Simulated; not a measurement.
Computed with DFT PBE, scalar-relativistic, plane waves, PAW. All cells share a 420 eV cutoff and Γ-centred k meshes spaced at most about 0.3 Å⁻¹ (about 0.25 or finer for metals, 2π included). No spin polarisation.

All energies are static (0 K, no zero-point motion).

Two forms of MgZr2N4 were relaxed alike.

A.

```
Mg Zr N
1.0
     5.71739   -1.62753    0.00000
     5.71739    1.62753    0.00000
    -2.53305    0.00000    4.92000
Mg Zr N
1 2 4
Cartesian
  0.0000 0.0000 0.0000
  2.5712 0.0000 1.4405
  6.3305 0.0000 3.4795
  0.4233 0.0000 2.1061
  8.4785 0.0000 2.8139
  1.5275 0.0000 4.8132
  7.3743 0.0000 0.1068
```

B.

```
Mg Zr N
1.0
     2.20803   -5.58301    0.00000
     2.20803    5.58301    0.00000
     0.00000    0.00000    3.80608
Mg Zr N
1 2 4
Direct
  0.00000 0.00000 0.00000
  0.65486 0.34514 0.50000
  0.34514 0.65486 0.50000
  0.84023 0.15976 0.50000
  0.15976 0.84023 0.50000
  0.56715 0.43284 0.00000
  0.43284 0.56715 0.00000
```

Question: Which would you expect to be lower, and how large is the difference?

Answer: B is lower, by 99 meV/atom. A has space group C2/m (No. 12), 13.1 Å³/atom and no gap on its mesh; B has space group Cmmm (No. 65), 13.4 Å³/atom and a gap of 0.14 eV. Counting N atoms around Mg and Zr (those within 1.25 times the shortest such distance or 1.15 times the sum of covalent radii; a plus sign parts nearer from farther groups), A has Mg 6, Zr 6 and B has Mg 4+4, Zr 5. B holds N–N pairs (shortest 1.50 Å); in A the shortest N–N distance is 2.86 Å. In A, around Mg lie 2 N at 2.15 Å, 4 N at 2.32 Å and 2 Zr at 2.95 Å; Zr is surrounded by 6 N at 2.14–2.29 Å and 1 Mg at 2.95 Å; around N on its first site lie 3 Zr at 2.14–2.25 Å and 1 Mg at 2.15 Å; 1 more site not described. In B, Mg has 4 N at 2.33 Å, 4 N at 2.61 Å and 8 Zr at 3.39 Å; Zr is surrounded by 5 N at 2.07–2.21 Å, 2 Zr at 3.06 Å, 2 N at 3.13 Å and 4 Mg at 3.39 Å; around N on its first site lie 1 Zr at 2.07 Å, 2 Zr at 2.21 Å and 2 Mg at 2.61 Å; 1 more site not described. Both come from invented guesses.

Kohn–Sham gaps at this level usually fall short of measured ones. Cells relaxed within their symmetry can be saddle points.
